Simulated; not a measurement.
Stackings of close-packed layers of VN (capitals for V, lower case for the other element), each relaxed to a stress under 0.05 GPa; energies count from the stacking AcBaCb (R-3m).

The calculation used DFT PBEsol, scalar-relativistic, plane waves, PAW.

Settings: cutoff 420 eV, Γ-centred mesh 15×15×4 on the computed 10-atom cell, Gaussian smearing of 0.10 eV; no spin polarisation.

Start (AcBcAcBaCb):

```yaml
crystal:
  lattice:
    - [2.88191, 0.00000, 0.00000]
    - [-1.44095, 2.49581, 0.00000]
    - [0.00000, 0.00000, 11.74222]
  atoms:
    - { symbol: V, position: [0.00000, 0.00000, 0.00000] }
    - { symbol: N, position: [0.66667, 0.33333, 0.10000] }
    - { symbol: V, position: [0.33333, 0.66667, 0.20000] }
    - { symbol: N, position: [0.66667, 0.33333, 0.30000] }
    - { symbol: V, position: [0.00000, 0.00000, 0.40000] }
    - { symbol: N, position: [0.66667, 0.33333, 0.50000] }
    - { symbol: V, position: [0.33333, 0.66667, 0.60000] }
    - { symbol: N, position: [0.00000, 0.00000, 0.70000] }
    - { symbol: V, position: [0.66667, 0.33333, 0.80000] }
    - { symbol: N, position: [0.33333, 0.66667, 0.90000] }
```

Q: Relax it.

A: The free energy falls by 43 meV/atom.

- excess energy (meV/atom): -20.8
- spacing of like layers (Å): 2.444
- a (Å): 2.819
- gap on the mesh (eV): 0

Relaxed structure:
```
CELL_PARAMETERS angstrom
2.81851 0.00000 0.00000
-1.40926 2.44090 0.00000
0.00000 0.00000 12.22178
ATOMIC_POSITIONS crystal
V 0.00000 0.00000 0.99283
N 0.66667 0.33333 0.09632
V 0.33333 0.66667 0.19608
N 0.66667 0.33333 0.30000
V 0.00000 0.00000 0.40392
N 0.66667 0.33333 0.50368
V 0.33333 0.66667 0.60717
N 0.00000 0.00000 0.70192
V 0.66667 0.33333 0.80000
N 0.33333 0.66667 0.89808
```

Small energy differences in metals hang on the k mesh (about 10 mJ/m² or 1 to 2 meV/atom on the mesh of the relaxation).

The run took 93 s on 2 threads of Intel(R) Xeon(R) 6975P-C (Granite Rapids), with other jobs on the host, peak memory 0.71 GiB.